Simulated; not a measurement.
Ribbons are cut from the relaxed GaN monolayer (P-6m2, bond 1.85 Å, gap on the mesh 2.15 eV); N counts dimer lines (armchair) or zigzag chains, and the edge energy is per length, the mean of both edges over the sheet. Caps count from half an H2 molecule.

The calculation used DFT PBE, scalar-relativistic, plane waves, PAW.

Settings: cutoff 420 eV, Γ-centred mesh 1×1×17 on the computed 8-atom cell, Gaussian smearing of 0.05 eV; collinear spin from starting moments 1 0 -1 1 0 -1 0 0 μB.

Start (zigzag, N = 3 with H caps, edge spins started opposed):

```yaml
crystal:
  lattice:
    - [18.10000, 0.00000, 0.00000]
    - [0.00000, 9.30000, 0.00000]
    - [0.00000, 0.00000, 3.21220]
  atoms:
    - { symbol: Ga, position: [0.35673, 0.50000, 0.00000] }
    - { symbol: Ga, position: [0.51042, 0.50000, 0.50000] }
    - { symbol: Ga, position: [0.66412, 0.50000, 0.00000] }
    - { symbol: N, position: [0.30550, 0.50000, 0.50000] }
    - { symbol: N, position: [0.45919, 0.50000, 0.00000] }
    - { symbol: N, position: [0.61288, 0.50000, 0.50000] }
    - { symbol: H, position: [0.75086, 0.50000, 0.00000] }
    - { symbol: H, position: [0.24914, 0.50000, 0.50000] }
```

Task: Give the relaxed structure and its energy.

Result: The free energy falls by 3 meV/atom.

| Item | Value |
| --- | --- |
| edge energy (eV/Å) | 0.015 |
| period (Å) | 3.216 |
| gap on the mesh (eV) | 2.85 |
| highest filled level or Fermi level under vacuum (eV) | 5.43 |
| size of the moment (μB per cell) | 0.00 |

Relaxed structure:
```yaml
crystal:
  lattice:
    - [18.10000, 0.00000, 0.00000]
    - [0.00000, 9.30000, 0.00000]
    - [0.00000, 0.00000, 3.21575]
  atoms:
    - { symbol: Ga, position: [0.35589, 0.50000, 0.00000] }
    - { symbol: Ga, position: [0.50939, 0.50000, 0.50000] }
    - { symbol: Ga, position: [0.66402, 0.50000, 0.00000] }
    - { symbol: N, position: [0.30766, 0.50000, 0.50000] }
    - { symbol: N, position: [0.45828, 0.50000, 0.00000] }
    - { symbol: N, position: [0.61214, 0.50000, 0.50000] }
    - { symbol: H, position: [0.74998, 0.50000, 0.00000] }
    - { symbol: H, position: [0.25149, 0.50000, 0.50000] }
```

An odd mesh misses points on the zone edge, so a gap read on it can be too wide.

It took 38 s on 4 threads of Intel(R) Xeon(R) 6975P-C (Granite Rapids), on a shared host, peak memory 1.2 GiB.